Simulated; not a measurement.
The calculation used an electronic-structure code, DFT PBE, scalar-relativistic, plane waves, PAW. Settings: cutoff 420 eV, Γ-centred meshes spaced at most about 0.3 Å⁻¹ (2π included), Gaussian smearing. No spin polarisation.

Energies over the elements count from the elements' standard structures at the same level (N₂ as a molecule), with no fitted energy shifts.

All energies are static (0 K, no zero-point motion). Kohn–Sham gaps at this level usually fall short of measured ones.

The competitors are the elements and 8 reference phases of this chemical system (from databases or known types: Al2GaN3, Al3Ga, Al3GaN4, AlGa3, AlGa3N4, AlGaN2, AlN, GaN), relaxed at the same level; other known phases may be missing.

Question: Find a crystal containing Al, Ga and N that lies within 0.1 eV/atom of the hull of database phases or under it, with a gap near 2.2 eV.

Answer: AlGa2N3, space group I-4m2 (No. 119), at -0.738 eV/atom against the elements, with a gap of 2.24 eV on its mesh. Al has 4 N at 1.91 Å; around Ga lie 4 N at 1.96–1.97 Å; N on a site of symmetry 2mm is surrounded by 2 Al at 1.91 Å and 2 Ga at 1.97 Å; N on a site of symmetry -4m2 is surrounded by 4 Ga at 1.96 Å.

```
CELL_PARAMETERS angstrom
-1.59232 1.59232 6.73581
1.59232 -1.59232 6.73581
1.59232 1.59232 -6.73581
ATOMIC_POSITIONS crystal
Al 0.50000 0.50000 0.00000
Ga 0.83539 0.83539 0.00000
Ga 0.16461 0.16461 0.00000
N 0.42152 0.92152 0.50000
N 0.07848 0.57848 0.50000
N 0.75000 0.25000 0.50000
```

The lowest competing mixture:

```tsv
phase	space group	source	share of atoms	ΔE_f (eV/atom)
AlN	P6_3mc (No. 186)	COD	0.3333	-1.368
GaN	P6_3mc (No. 186)	Materials Project	0.6667	-0.443
```

The candidate lies 13 meV/atom above it. The candidate matches no cell in the subsets of the Crystallography Open Database and the Materials Project at hand. That margin is within the range where metastable phases are often made. Checks: no imaginary mode at Γ (other wave vectors untested). The answer needn't be unique; the calculation gave this one.
